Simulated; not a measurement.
# Formation energy of ScH3 in the BiF3-type structure

The computed numbers are results of PBE, scalar-relativistic (no spin polarisation) in a plane-wave PAW code at 420 eV, Γ-centred 12×12×12 mesh, 0.05 eV Gaussian smearing; PAW files: the program's generated set soft_2.

The structure was built from a prototype; whether the compound forms in it isn't claimed.

Symmetry: Fm-3m, No. 225, cubic system. The conventional cell has a = 4.760 Å, b = 4.760 Å, c = 4.760 Å, α = 90.00°, β = 90.00°, γ = 90.00°. Around Sc (site symmetry m-3m) lie 8 H at 2.06 Å. H (site symmetry m-3m) has 8 H at 2.06 Å as nearest neighbours. H (site symmetry -43m) is surrounded by 4 Sc at 2.06 Å and 4 H at 2.06 Å. (Neighbours are counted to 15 % beyond the shortest distance.)

The elements were computed in their standard states (gases as isolated molecules) with the same datasets, cutoff and functional. Absolute energies hang on the potentials; compare differences alone.

Energy of the relaxed cell (4 atoms, smearing extrapolated to zero): -2185.142 eV. Elements, in eV/atom: Sc -2135.809, H -15.872.

Question: What is the formation energy?

Answer: [-2185.142 − (1 × -2135.809 + 3 × -15.872)] / 4 = -0.43 eV/atom, or -41 kJ per mole of atoms.

The value is for 0 K, without zero-point energy and without any correction for the binding of gas molecules. A negative value shows stability against the elements alone, not against other compounds or structures.

Bader charges against formal ones: Sc +1.65 (+3), H −0.55 (−1). The cations give up 55 % of the formal charge; Bader charges stay under formal ones because the anions' density reaches into the cations' basins, the more so the higher the formal charge and the softer the anion.

Formal charges Sc³⁺, H⁻ balance and leave closed shells on every ion, yet the run finds no gap: the anions' valence bands overlap the cations' empty bands by 0.3 eV on the mesh. Semilocal functionals make gaps too small, by up to about 1 eV in such compounds, so the real crystal may have a narrow gap or be a semimetal.

The PBE single point behind this (4 atoms in its input) needed 9.4 s of wall time on 2 threads of Arm Neoverse V2, with a peak memory of 0.32 GiB. Command: `dft run input.yaml --threads 2 --pin off --max-ram 2662MiB --backend cpu --events-out ev --progress --plain --runs-dir out`. The host was shared, and the program was a development build.
